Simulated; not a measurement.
Free-standing sheet of LaSeI:

```xyz
3
Lattice="4.5079 0.0000 0.0000 -2.2540 3.9040 0.0000 0.0000 0.0000 32.0000" Properties=species:S:1:pos:R:3 pbc="T T F"
La    0.0000    0.0000   16.2742
Se    0.0000    2.6027   17.5347
I     2.2540    1.3013   14.1912
```

Computed with DFT PBE+D3(BJ), scalar-relativistic, plane waves, PAW. Plane waves to 420 eV, a k mesh through Γ of 6×6×1 on the computed 3-atom cell and Gaussian smearing (0.02 eV); no spin polarisation. The sheet is isolated along c (Coulomb cut-off).

Without a field its gap is 3.10 eV.

Question: An external electric field is applied along +c with the atoms held. How do the gap, the energy and the largest force respond?

Answer: 
| field (V/Å) | gap | ΔE (meV/cell) | largest force (eV/Å) |
| --- | --- | --- | --- |
| -0.20 | 3.11 eV | -19.9 | 0.096 |
| +0.10 | 3.09 eV | 2.5 | 0.045 |
| +0.20 | 3.08 eV | 0.1 | 0.092 |
| +0.35 | 3.05 eV | -12.7 | 0.163 |

All gaps are read on the mesh alone; along a band path they come out up to 0.01 eV smaller.

Spin-orbit coupling is left out, which matters for the bands of heavy elements. Empty f levels come out too low without a Hubbard U and can form the conduction band's edge or flat bands above it. The sheet is a generated trial structure of the 1T type, which may not exist.

The energies follow ΔE = −p·F − ½·α·F² with |p| = 0.050 e·Å and α = 0.493 e·Å²/V a cell (7.1 Å³ as a polarisability volume), for clamped atoms.

Wall time of the runs with 3 atoms in the input: PBE+D3(BJ) cell relaxation, 17 s; PBE+D3(BJ) single point (4 runs), 18 to 19 s each. They ran on 2 threads of Arm Neoverse V1. Launch command: `dft run input.yaml --threads 2 --pin off --max-ram 4096MiB --backend cpu --events-out ev --progress --plain --runs-dir out`. Each time covers all that its run computed. The hosts were shared with other jobs. The program was a development build.
